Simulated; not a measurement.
The calculation used DFT PBE, scalar-relativistic, plane waves, PAW. Settings: cutoff 420 eV, Γ-centred meshes spaced at most about 0.3 Å⁻¹, and about 0.25 Å⁻¹ or finer for metals (2π included), Gaussian smearing. No spin polarisation.

Each guess is relaxed in cell and atoms at zero pressure, on a coarse mesh first where it starts far from rest and then on a converged one. The steps can't lower the symmetry of the start, but it can rise. Energies are static (0 K, no zero-point motion).

Two unrelaxed guesses for ZnSn2N2:

A.

Space group P-3m1 (No. 164). a = 3.874 Å, b = 3.874 Å, c = 6.273 Å, α = 90.00°, β = 90.00°, γ = 120.00°
| atom | site | symmetry | x | y | z |
| --- | --- | --- | --- | --- | --- |
| Zn | 1a | -3m. | 0.0000 | 0.0000 | 0.0000 |
| Sn | 2d | 3m. | 0.3333 | 0.6667 | 0.7411 |
| N | 2d | 3m. | 0.3333 | 0.6667 | 0.3636 |

B.

Space group P4/mmm (No. 123). a = 4.174 Å, b = 4.174 Å, c = 6.485 Å, α = 90.00°, β = 90.00°, γ = 90.00°
```csv
atom,site,symmetry,x,y,z
Zn,1b,4/mmm,0.0000,0.0000,0.5000
Sn,1a,4/mmm,0.0000,0.0000,0.0000
Sn,1c,4/mmm,0.5000,0.5000,0.0000
N,2f,mmm.,0.0000,0.5000,0.0000
```

Question: Where do they end, and which end is lower?

Answer: A ends lower, by 0.37 eV/atom. A: P-3m1 at 16.3 Å³/atom → P-3m1 at 17.4 Å³/atom; B: P4/mmm at 22.6 Å³/atom → P4/mmm at 23.1 Å³/atom. Counting N atoms around Sn and Zn (those within 1.25 times the shortest such distance or 1.15 times the sum of covalent radii, 1.27 where that leaves under three; a plus sign parts nearer from farther groups; the shortest distance is added where it exceeds 1.18 times the sum of covalent radii), the end of A has Zn 6 from 3.6 Å, Sn 3+1 and the end of B has Zn 8 from 3.6 Å, Sn 4. End of A. Conventional cell: a = 3.604 Å, c = 7.720 Å. Zn has 6 Sn at 3.17 Å, 6 Zn at 3.60 Å and 6 N at 3.63 Å; Sn is surrounded by 3 N at 2.16 Å, 1 N at 2.36 Å and 3 Zn at 3.17 Å; around N lie 3 Sn at 2.16 Å, 1 Sn at 2.36 Å, 3 N at 2.74 Å, 6 N at 3.60 Å and 3 Zn at 3.63 Å. End of B. Conventional cell: a = 4.539 Å, c = 5.609 Å. Zn is surrounded by 2 Sn at 2.80 Å; Sn on its first site has 4 N at 2.27 Å and 2 Zn at 2.80 Å; N is surrounded by 4 Sn at 2.27 Å; 1 more site not described.

Ends held by symmetry can be saddle points. Neither end is the lowest form computed: that has space group R-3m (No. 166) and lies 241 meV/atom below the better end. Even the lowest of the cells shown lies +0.48 eV/atom against the elements. Some candidate types were left out of the draw beforehand, so a known form may be missing.
